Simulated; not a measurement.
# Structures of LiBe: which is lowest?

Plane-wave DFT with scalar-relativistic PAW potentials, cutoff 420 eV, Γ-centred meshes chosen by cell and gap, Gaussian smearing with energies taken to zero width. Every cell was relaxed (cell and atoms) in a run of its own, within the symmetry of its start. Functional: PBE.

Relaxed structures (starts from databases or built by putting these elements on another compound's sites):
A. Pm-3m, 2 atoms in the computed cell, a = 2.816 Å; sites (symmetry × multiplicity) Li m-3m × 1, Be m-3m × 1; start: built
B. R-3m, 2 atoms in the computed cell, a = 2.400 Å, c = 13.006 Å; sites (symmetry × multiplicity) Li -3m × 3, Be -3m × 3; start: built
C. Pmmn, 4 atoms in the computed cell, a = 2.627 Å, b = 2.715 Å, c = 6.791 Å; sites (symmetry × multiplicity) Li mm2 × 2, Be mm2 × 2; start: built
D. P-6m2, 2 atoms in the computed cell, a = 2.394 Å, c = 4.357 Å; sites (symmetry × multiplicity) Li -6m2 × 1, Be -6m2 × 1; start: built
E. Fd-3m, 4 atoms in the computed cell, a = 5.604 Å; sites (symmetry × multiplicity) Li -43m × 8, Be -43m × 8; start: built
F. P1, 4 atoms in the computed cell, a = 2.278 Å, b = 2.467 Å, c = 8.644 Å, α = 87.2°, β = 84.4°, γ = 63.3°; sites (symmetry × multiplicity) Li 1 × 1 + 1 × 1, Be 1 × 1 + 1 × 1; start: built
G. P2_1/m, 4 atoms in the computed cell, a = 2.485 Å, b = 2.974 Å, c = 6.661 Å, β = 90.1°; sites (symmetry × multiplicity) Li m × 2, Be m × 2; start: built

Q: Rank them by energy. Could pressure change the order?

A:
```csv
structure,group,E − E(lowest) (meV/atom),V (Å³/atom),gap on mesh (eV)
C,Pmmn,0.0,12.11,0.00
G,P2_1/m,6.5,12.31,0.00
E,Fd-3m,85,11.00,0.00
F,P1,118,10.80,0.00
B,R-3m,125,10.81,0.00
D,P-6m2,130,10.81,0.00
A,Pm-3m,229,11.17,0.00
```

C is lowest, 7 meV/atom under G. E is denser by 1.11 Å³/atom, so pressure favours it: ΔE/ΔV, with ΔE in eV and 1 eV/Å³ = 160.2 GPa, gives about 12 GPa for equal enthalpy if both cells were rigid, a rough figure since the two compress differently. Other structures may lie lower than all of these, and vibrations aren't counted.

Timing: 7 timed runs behind this (PBE cell relaxation; inputs of 2 to 4 atoms) took 13 s to 12 min of wall time each (median 45 s), on one thread of Arm Neoverse V1. Launch command: `dft run input.yaml --threads 1 --pin off --max-ram 2560MiB --backend cpu --events-out ev --progress --plain --runs-dir out`. The hosts were shared, so the times are rough. The program was a development build.
